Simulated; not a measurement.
Computed with an electronic-structure code, DFT PBE, scalar-relativistic, plane waves, PAW. All cells share a 420 eV cutoff and Γ-centred k meshes spaced at most about 0.3 Å⁻¹ (about 0.25 or finer for metals, 2π included). Spin is collinear in cells that carry moments; the others ran without spin or lost their moments.

Temperature and zero-point effects are left out.

Compare these two cells of MoF, each relaxed at this level.

1. (no moments) Space group Fd-3m (No. 227), cubic, a = 5.872 Å. Mo is surrounded by 4 F at 2.54 Å, 4 Mo at 2.54 Å and 6 F at 2.94 Å; F has 4 F at 2.54 Å, 4 Mo at 2.54 Å and 6 Mo at 2.94 Å.

2. (parallel moments up to 0.6 μB) Space group F-43m (No. 216), cubic, a = 4.886 Å. Mo has 4 F at 2.12 Å; F has 4 Mo at 2.12 Å.

Task: Which is lower in energy, and by how much?

Result: Cell 1 is lower, by 297 meV/atom. Cell 1 has space group Fd-3m (No. 227), 12.7 Å³/atom and no gap on its mesh; cell 2 has the zinc blende type, space group F-43m (No. 216), 14.6 Å³/atom and no gap. Counting F atoms around Mo (those within 1.25 times the shortest such distance or 1.15 times the sum of covalent radii, 1.27 where that leaves under three; a plus sign parts nearer from farther groups; the shortest distance is added where it exceeds 1.18 times the sum of covalent radii), cell 1 has Mo 4+6 from 2.5 Å and cell 2 has Mo 4. Their magnetic states differ too. The denser one is the lower, and pressure would at first widen the difference. Both come from invented guesses. The lowest form computed isn't among them: it has space group P-6m2 (No. 187), 12.4 Å³/atom and lies 0.38 eV/atom below the best shown.

The magnetic state reached may not be the lowest. Cells relaxed within their symmetry can be saddle points. Some types were kept out of the candidates beforehand, so the set may lack a known form.
